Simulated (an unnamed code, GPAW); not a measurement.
## A script for KScSe2 (GLLB-SC)

These are simulated results from GPAW 26.7.0, not measurements. The cell was built from a prototype and was relaxed with r2SCAN in plane waves (unnamed code). It may be hypothetical. All runs are without spin polarisation.

The symmetry is Pmmn (No. 59, orthorhombic); conventional cell a = 3.914 Å, b = 5.906 Å, c = 9.100 Å, 26.29 Å³ an atom. K has 6 Se at 3.05–3.34 Å; Se has 2 Sc at 2.65 Å and 4 K at 3.05–3.34 Å; Sc has 6 Se at 2.65–2.96 Å; Se has 4 Sc at 2.72–2.96 Å and 2 K at 3.34 Å.

GLLB-SC is a model potential. Its fundamental gap is the Kohn-Sham gap plus a derivative discontinuity, which the script evaluates at the band edges among the listed k points. Its total energy isn't variational and serves nothing here.

Input script:

```python
import json
from ase import Atoms
from gpaw import GPAW, PW, FermiDirac

atoms = Atoms(['K', 'Se', 'K', 'Se', 'Sc', 'Se', 'Sc', 'Se'],
              cell=[[3.91390632, 0.0, 0.0], [0.0, 5.90631138, 0.0], [0.0, 0.0, 9.09963758]],
              scaled_positions=[[0.0, 0.0, 0.89260963], [0.0, 0.5, 0.810013995], [0.5, 0.5, 0.10739037], [0.5, 0.0, 0.189986005], [0.0, 0.0, 0.386427181], [0.0, 0.5, 0.405303903], [0.5, 0.5, 0.613572819], [0.5, 0.0, 0.594696097]],
              pbc=True)
calc = GPAW(mode=PW(400), xc='GLLBSC', kpts={'size': (4, 4, 2), 'gamma': True},
            occupations=FermiDirac(0.02), maxiter=100, legacy_gpaw=True, txt='gpaw.txt')
atoms.calc = calc
res = {'energy': atoms.get_potential_energy(force_consistent=True)}
res['electrons'] = calc.get_number_of_electrons()
res['k'] = calc.get_ibz_k_points().tolist()
res['levels'] = [calc.get_eigenvalues(kpt=i).tolist() for i in range(len(res['k']))]
points = [[0.0, 0.0, 0.0], [0.5, 0.0, 0.0], [0.5, 0.5, 0.0], [0.0, 0.5, 0.0], [0.0, 0.0, 0.5], [0.5, 0.0, 0.5], [0.5, 0.5, 0.5], [0.0, 0.5, 0.5], [0.442708, 0.0, 0.0]]
bands = calc.fixed_density(kpts=points, symmetry='off', nbands=round(res['electrons']) // 2 + 6, convergence={'bands': -2}, txt='bands.txt')
res['points'] = [bands.get_eigenvalues(kpt=i).tolist() for i in range(len(points))]
homo, lumo = bands.get_homo_lumo()
potential = calc.hamiltonian.xc.response.calculate_discontinuity_potential(homo, lumo)
res['discontinuity'] = bands.hamiltonian.xc.response.calculate_discontinuity(potential)
json.dump(res, open('results.json', 'w'))
print('free energy (eV):', round(res['energy'], 5))
```

Command: `python run.py`.

The log gpaw.txt, trimmed of paths, versions and times, then the last line on the terminal. An iter line gives the energy in eV and the logarithms of the changes of orbitals (plane waves alone) and density (c: converged):

```
___ ___ ___ _ _ _
 |   |   |_  | | | |

 | | | | | . | | | |

 |__ |  _|___|_____|  26.7.0
 |___|_|

Input parameters:
  kpts: {gamma: True,
         size: (4, 4, 2)}
  maxiter: 100
  mode: {ecut: 400.0,
         name: pw}
  occupations: {fixmagmom: False,
                name: fermi-dirac,
                width: 0.02}
  xc: GLLBSC

System changes: positions, numbers, cell, pbc, initial_charges, initial_magmoms

Initialize ...

species:
  K:
    name:    Potassium
    Z:       19.0
    valence: 9
    core:    10
    charge:  0.0  # [|e|]
    compensation charges:
      type: gauss
      rc: 0.35  # [Å]
      lmax: 2
    cutoffs:
      filter: 1.91  # [Å]
      core: 1.27  # [Å]
    projectors
    | kind |    occ | energy [eV] | rcut [Å] |

    |------|--------|-------------|----------|

    |   3s |  2.000 |     -35.517 |    1.122 |

    |   4s |  1.000 |      -3.176 |    1.122 |

    |   3p |  6.000 |     -18.819 |    1.106 |

    |    p |        |       8.392 |    1.106 |

    |    d |        |       0.000 |    0.937 |

    Using partial waves for K as LCAO basis

  Se:
    name:    Selenium
    Z:       34.0
    valence: 6
    core:    28
    charge:  0.0  # [|e|]
    compensation charges:
      type: gauss
      rc: 0.27  # [Å]
      lmax: 2
    cutoffs:
      filter: 1.77  # [Å]
      core: 2.61  # [Å]
    projectors
    | kind |    occ | energy [eV] | rcut [Å] |

    |------|--------|-------------|----------|

    |   4s |  2.000 |     -19.929 |    0.847 |

    |   4p |  4.000 |      -9.440 |    1.005 |

    |    s |        |       7.282 |    0.847 |

    |    p |        |      17.771 |    1.005 |

    |    d |        |       0.000 |    0.847 |

    Using partial waves for Se as LCAO basis

  Sc:
    name:    Scandium
    Z:       21.0
    valence: 11
    core:    10
    charge:  0.0  # [|e|]
    compensation charges:
      type: gauss
      rc: 0.39  # [Å]
      lmax: 2
    cutoffs:
      filter: 2.14  # [Å]
      core: 1.08  # [Å]
    projectors
    | kind |    occ | energy [eV] | rcut [Å] |

    |------|--------|-------------|----------|

    |   3s |  2.000 |     -54.858 |    1.228 |

    |   4s |  2.000 |      -4.255 |    1.228 |

    |   3p |  6.000 |     -33.283 |    1.281 |

    |   4p |  0.000 |      -1.404 |    1.281 |

    |   3d |  1.000 |      -2.628 |    1.196 |

    |    d |        |      24.584 |    1.196 |

    Using partial waves for Sc as LCAO basis

Reference energy: -338478.090597  # eV

Spin-paired calculation

Convergence criteria:
 Maximum [total energy] change in last 3 cyles: 0.0005 eV / valence electron
 Maximum integral of absolute [dens]ity change: 0.0001 electrons / valence electron
 Maximum integral of absolute [eigenst]ate change: 4e-08 eV^2 / valence electron
 Maximum number of scf [iter]ations: 100
 (Square brackets indicate name in SCF output, whereas a 'c' in
 the SCF output indicates the quantity has converged.)

Symmetries present (total): 4

  ( 1  0  0)  ( 1  0  0)  (-1  0  0)  (-1  0  0)
  ( 0  1  0)  ( 0 -1  0)  ( 0  1  0)  ( 0 -1  0)
  ( 0  0  1)  ( 0  0  1)  ( 0  0  1)  ( 0  0  1)

32 k-points: 4 x 4 x 2 Monkhorst-Pack grid + [1/8,1/8,1/4]
18 k-points in the irreducible part of the Brillouin zone
[... 5 lines left out ...]
   4:     0.00000000    0.50000000    0.00000000          1/32
   5:     0.00000000    0.50000000    0.50000000          1/32
   6:     0.25000000    0.00000000    0.00000000          2/32
   7:     0.25000000    0.00000000    0.50000000          2/32
   8:     0.25000000    0.25000000    0.00000000          4/32
   9:     0.25000000    0.25000000    0.50000000          4/32
          ...
  17:     0.50000000    0.50000000    0.50000000          1/32

Wave functions: Plane wave expansion
  Cutoff energy: 400.000 eV
  Number of coefficients (min, max): 3784, 3850
  Pulay-stress correction: 0.000000 eV/Ang^3 (de/decut=0.000000)
  Using FFTW library
  ScaLapack parameters: grid=1x1, blocksize=None
  Wavefunction extrapolation:
    Improved wavefunction reuse through dual PAW basis

Occupation numbers: Fermi-Dirac:
  width: 0.0200  # eV

Eigensolver
   Davidson(niter=2)

Densities:
  Coarse grid: 20*28*42 grid
  Fine grid: 40*56*84 grid
  Total Charge: 0.000000

Density mixing:
  Method: separate
  Backend: msr1
  Linear mixing parameter: 0.05
  old densities: 10
  Width of damping distribution: 1.1
  Damping of long wavelength oscillations: 20

Hamiltonian:
  XC and Coulomb potentials evaluated on a 40*56*84 grid
  Using the GLLBSC Exchange-Correlation functional
  External potential:
    NoExternalPotential

XC parameters: GLLBSC functional being used consists of
  -----------------------------------------------------------------------
  | Weight | Module     | Description                                   |

  -----------------------------------------------------------------------
  |  1.000 | SCREENING  | GGA_X_PBE_SOL with 2 nearest neighbor stencil |

  |  1.000 | RESPONSE   | eps=0.0500 eV                                 |

  |  1.000 | XC         | GGA_C_PBE_SOL with 2 nearest neighbor stencil |

  -----------------------------------------------------------------------

Total number of cores used: 1

Number of atoms: 8
Number of atomic orbitals: 52
Number of bands in calculation: 43
Number of valence electrons: 64
Bands to converge: occupied

... initialized

Initializing position-dependent things.

Density initialized from atomic densities
Creating initial wave functions:
  43 bands from LCAO basis set

     .---------.
    /|         |

   / |         |

  /  |         |

 * Se|         |

 K   |         |

 |   |  Sc     |

 |   |         |

 |   |Se       |

 | Se|         |

 |   |         |

 Sc  .---------.
 |  /   K     /
 | /  Se     /
 |/         /
 *---------*
Positions:
   0 K      0.000000    0.000000    8.122424    ( 0.0000,  0.0000,  0.0000)
   1 Se     0.000000    2.953156    7.370834    ( 0.0000,  0.0000,  0.0000)
   2 K      1.956953    2.953156    0.977213    ( 0.0000,  0.0000,  0.0000)
   3 Se     1.956953    0.000000    1.728804    ( 0.0000,  0.0000,  0.0000)
   4 Sc     0.000000    0.000000    3.516347    ( 0.0000,  0.0000,  0.0000)
   5 Se     0.000000    2.953156    3.688119    ( 0.0000,  0.0000,  0.0000)
   6 Sc     1.956953    2.953156    5.583290    ( 0.0000,  0.0000,  0.0000)
   7 Se     1.956953    0.000000    5.411519    ( 0.0000,  0.0000,  0.0000)

Unit cell:
           periodic     x           y           z      points  spacing
  1. axis:    yes    3.913906    0.000000    0.000000    20     0.1957
  2. axis:    yes    0.000000    5.906311    0.000000    28     0.2109
  3. axis:    yes    0.000000    0.000000    9.099638    42     0.2167

  Lengths:   3.913906   5.906311   9.099638
  Angles:   90.000000  90.000000  90.000000

Effective grid spacing dv^(1/3) = 0.2076

iter:   1   -50.183089
iter:   2   -47.525401   -0.34  -1.06
iter:   3   -41.356138   -0.11  -1.07
iter:   4   -40.556493   -0.54  -1.09
iter:   5   -40.796979   -1.09  -1.26
iter:   6   -40.130163   -1.33  -1.78
iter:   7   -39.885205   -1.59  -2.17
iter:   8   -39.948329   -2.20  -2.10
iter:   9   -40.015917   -2.75  -2.54
iter:  10   -39.967172   -3.00  -2.83
iter:  11   -39.965407   -3.49  -3.42
iter:  12   -39.971635c  -3.85  -3.48
iter:  13   -39.968252c  -4.22  -4.11c
iter:  14   -39.970567c  -4.71  -4.10c
iter:  15   -39.972833c  -5.25  -4.36c
iter:  16   -39.970794c  -5.58  -4.28c
iter:  17   -39.970778c  -5.85  -4.77c
iter:  18   -39.971184c  -6.36  -4.94c
iter:  19   -39.971051c  -6.70  -5.15c
iter:  20   -39.971339c  -7.15  -5.07c
iter:  21   -39.971279c  -7.48c -5.14c

Converged after 21 iterations.

Energy contributions relative to reference atoms: (reference = -338478.090597)

Kinetic:       +128.800508
Potential:     -121.271365
External:        +0.000000
XC:             -46.581240
Entropy (-ST):   +0.000000
Local:           -0.919182
SIC:             +0.000000
--------------------------
Free energy:    -39.971279
Extrapolated:   -39.971279

GLLBSC response reference energy: 3.16905 eV (from HOMO)

Showing only first 2 kpts
 Kpt  Band  Eigenvalues  Occupancy
  0    30      3.00615    2.00000
  0    31      3.16902    2.00000
  0    32      5.27461    0.00000
  0    33      5.75759    0.00000

  1    30      2.95641    2.00000
  1    31      3.11998    2.00000
  1    32      5.42694    0.00000
  1    33      5.75968    0.00000

Fermi level: 4.54010

Gap: 2.055 eV
Transition (v -> c):
  (s=0, k=0, n=31, [0.00, 0.00, 0.00]) -> (s=0, k=12, n=32, [0.50, 0.00, 0.00])
Direct/indirect transitions are different
Direct gap: 2.106 eV
Transition at: (s=0, k=0, n=31, [0.00, 0.00, 0.00])

free energy (eV): -39.97128
```

The gap in the log is over the mesh alone; results.json adds the listed points. GLLB-SC gives a gap of 2.77 eV (2.013 eV Kohn-Sham over the listed points plus 0.761 eV discontinuity). On the same cell, plane-wave PBE (unnamed code, 6×4×4 k points and the special points) gives a gap of 1.29 eV and r2SCAN a gap of 1.65 eV; on shared hosts these took about 35 and 74 core-seconds on the 8-atom cell. Semilocal gaps usually lie below measured ones.

The runs are scalar-relativistic, without spin-orbit coupling.
